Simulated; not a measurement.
**CaS: a single-point run**

The task is a single-point run on CaS. The structure is shown as the input types it.

Computed with an electronic-structure code (density functional or hybrid calculation with the settings of its input, plane waves (as first typed), unless a step's input says otherwise).

5 further runs of the same task are left out: 1 for a known fault of the program, 4 that didn't finish.

### 1 The system as given

It takes space group Fm-3m (No. 225, cubic). The conventional cell has a = 5.696 Å, b = 5.696 Å, c = 5.696 Å, α = 90.00°, β = 90.00°, γ = 90.00°. Around Ca (site symmetry m-3m) lie 6 S at 2.85 Å. S (site symmetry m-3m) is surrounded by 6 Ca at 2.85 Å.

Structure file:

```cif
data_structure
_symmetry_space_group_name_H-M 'Fm-3m'
_symmetry_Int_Tables_number 225
_cell_length_a 5.6959
_cell_length_b 5.6959
_cell_length_c 5.6959
_cell_angle_alpha 90.000
_cell_angle_beta 90.000
_cell_angle_gamma 90.000
_cell_volume 184.79
loop_
_atom_site_label
_atom_site_type_symbol
_atom_site_symmetry_multiplicity
_atom_site_Wyckoff_symbol
_atom_site_fract_x
_atom_site_fract_y
_atom_site_fract_z
_atom_site_occupancy
Ca1 Ca 4 a 0.00000 0.00000 0.00000 1
S1 S 4 b 0.50000 0.00000 0.00000 1
```

### 2 Input and run

The input, input.yaml:

```yaml
crystal:
  lattice:
    - [0.0, 2.8479451031, 2.8479451031]
    - [2.8479451031, 0.0, 2.8479451031]
    - [2.8479451031, 2.8479451031, 0.0]
  atoms:
    - { symbol: Ca, position: [0.0, 0.0, 0.0] }
    - { symbol: S, position: [0.5, 0.5, 0.5] }
kpoints:
  mp_grid: { grid: [6, 6, 6] }
hamiltonian:
  xc: r2scan
scf:
  occupations: { method: fixed }
  n_extra_bands: 4
  max_iter: 80
output:
  forces: true
  stress: true
  eigenvalues: true
basis:
  ecutwfc: 160
```

Command:

```bash
$ dft run input.yaml --threads 4 --pin off --max-ram 3686MiB --backend cpu --events-out ev --progress --plain --runs-dir out
```

Q: Will this input give a usable result? If not, why, and what should change?

This run ends as converged, with warnings (cutoff below recommended). Its log warns: «basis.ecutwfc = 160 eV is below the records' recommended 500 eV ...»

In the input, basis.ecutwfc is 160. The cutoff lies far under what these potentials need. The potentials' recommended cutoff is 500 eV.

Run again and compare: delete basis.ecutwfc (the default then holds).

Run times: of two timed runs behind this (inputs of 2 atoms), the shorter took 0.68 s of wall time and the longer 1.5 s, on 4 threads (processor not recorded). For example: r2SCAN single point, 1.5 s. The program was a development build.
